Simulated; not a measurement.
YN, relaxed from a wurtzite start to space group P6_3/mmc (read at 0.02 Å)

The computed numbers are results of PBEsol, scalar-relativistic (no spin polarisation) in a plane-wave PAW code at 420 eV, Γ-centred 10×10×6 mesh, 0.05 eV Gaussian smearing. The datasets are the program's generated set soft_2.

```cif
data_structure
_symmetry_space_group_name_H-M 'P6_3/mmc'
_symmetry_Int_Tables_number 194
_cell_length_a 3.9891
_cell_length_b 3.9891
_cell_length_c 4.8658
_cell_angle_alpha 90.000
_cell_angle_beta 90.000
_cell_angle_gamma 120.000
_cell_volume 67.06
loop_
_atom_site_label
_atom_site_type_symbol
_atom_site_symmetry_multiplicity
_atom_site_Wyckoff_symbol
_atom_site_fract_x
_atom_site_fract_y
_atom_site_fract_z
_atom_site_occupancy
Y1 Y 2 c 0.66667 0.33333 0.75000 1
N1 N 2 d 0.66667 0.33333 0.25000 1
```

This is a trial structure; measured cells of the compound in the Crystallography Open Database are in space group Fm-3m (rock salt).

The cell above was scaled in volume, and shape and atoms were relaxed at each volume within its symmetry. Energies are counted from the cell above.

The cell is relaxed to zero pressure at this level.

```json
{"V (Å³/atom)": "16.093", "ΔE (meV/atom)": "12.47", "P from the stress (GPa)": "6.15"}
{"V (Å³/atom)": "16.429", "ΔE (meV/atom)": "3.02", "P from the stress (GPa)": "2.93"}
{"V (Å³/atom)": "16.764", "ΔE (meV/atom)": "0.00", "P from the stress (GPa)": "0.01"}
{"V (Å³/atom)": "17.099", "ΔE (meV/atom)": "2.78", "P from the stress (GPa)": "-2.62"}
{"V (Å³/atom)": "17.434", "ΔE (meV/atom)": "10.76", "P from the stress (GPa)": "-4.99"}
```

Do the energies and the pressures agree? Compare −ΔE/ΔV between neighbouring points (1 meV/Å³ = 0.1602 GPa) with the mean of their pressures.

```
interval (Å³/atom)  −ΔE/ΔV (GPa)  mean P (GPa)
    16.09 to 16.43           4.5           4.5
    16.43 to 16.76           1.4           1.5
    16.76 to 17.10          -1.3          -1.3
    17.10 to 17.43          -3.8          -3.8
```
They differ by 0.03 GPa at most.

What do the two routes give for V0, B0 and B0′?

A third-order Birch–Murnaghan fit of the energies: V0 = 16.77 Å³/atom, B0 = 138 GPa, B0′ = 4.2. A polynomial of P in ln V, with B = −dP/d ln V at P = 0: V0 = 16.77 Å³/atom, B0 = 138 GPa, B0′ = 4.1.

B0·V0 = 138.2 GPa × 16.77 Å³ = 14.46 eV/atom sets the scale: near the minimum ΔE ≈ ½ B0 V0 x², with x = V/V0 − 1, and a pressure of 1.4 GPa squeezes the volume by about 1 %. At the ends of the curve: x = −4.0 % predicts 11.6 meV/atom and the run gives 12.5; x = +4.0 % predicts 11.5 meV/atom and the run gives 10.8. The lopsidedness is anharmonic: atoms resist being pushed together more than being pulled apart.

Wall times with 4 atoms in the input, where recorded: PBEsol fixed-volume relaxation (4 runs), 9.4 to 10 s each; PBEsol single point, 19 s. They ran on 4 threads (processor not recorded). The times give a sense of scale, and aren't a controlled comparison. The program was a development build.
